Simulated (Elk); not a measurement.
**Core levels through a slab: Sn2Pt (111), 6 layers**

The slab, cut from the fluorite crystal, was relaxed on PAW files and then solved with all electrons:

```
CELL_PARAMETERS angstrom
4.63428 0.00000 0.00000
-2.31714 4.01340 0.00000
0.00000 0.00000 18.67580
ATOMIC_POSITIONS crystal
Sn 0.00000 0.00000 0.34833
Pt 0.33333 0.66667 0.40630
Sn 0.66667 0.33333 0.44463
Sn 0.33333 0.66667 0.55537
Pt 0.66667 0.33333 0.59370
Sn 0.00000 0.00000 0.65167
```

All numbers are PBE results (scalar-relativistic) from Elk 11.2.3 (with local patches), with a Γ-centred 9×9×1 k mesh, Fermi–Dirac smearing of 0.05 eV, R·Kmax = 7, lmax = 8, sphere radii Sn 2.41, Pt 2.60 bohr, no spin polarisation. Methods: all-electron APW+lo with Dirac cores.

Spin–orbit coupling is left out of the bands (the Dirac cores keep it), which matters for the heavy atoms. The cell is 1×1, so reconstructions are forbidden. Elk's basis wasn't converged run by run.

Kohn–Sham Sn 3d5/2 levels count as depth below the Fermi level.

```json
{"atom": "Sn1", "height (Å)": "0.00", "level (eV)": "464.91", "sphere charge (e)": "47.590"}
{"atom": "Sn3", "height (Å)": "1.80", "level (eV)": "465.06", "sphere charge (e)": "47.649"}
```

(1) What work function follows from the Coulomb potential in the vacuum?

(2) With half a 3d5/2 hole on the outer or on the middle atom of every cell, what is the shift of the outer atom?

## Answers

(1) 4.30 eV.

(2) -0.20 eV (transition-state eigenvalues; 481.70 against 481.90 eV), where the ground-state levels alone give -0.14 eV. The difference, -0.06 eV, is the final state's part, for a whole layer of holes. The hole is shared by both spins, which puts the absolute values above those of a spin-polarised hole, and the one-sided hole has no dipole correction.

Run times: 4 timed runs behind this (inputs of 6 to 9 atoms) took 54 s to 2.6 min of wall time each, on 2 threads of Intel Xeon 6975P-C (Granite Rapids). Launch command: `OMP_NUM_THREADS=2 elk`. The hosts were shared, so the times are rough.
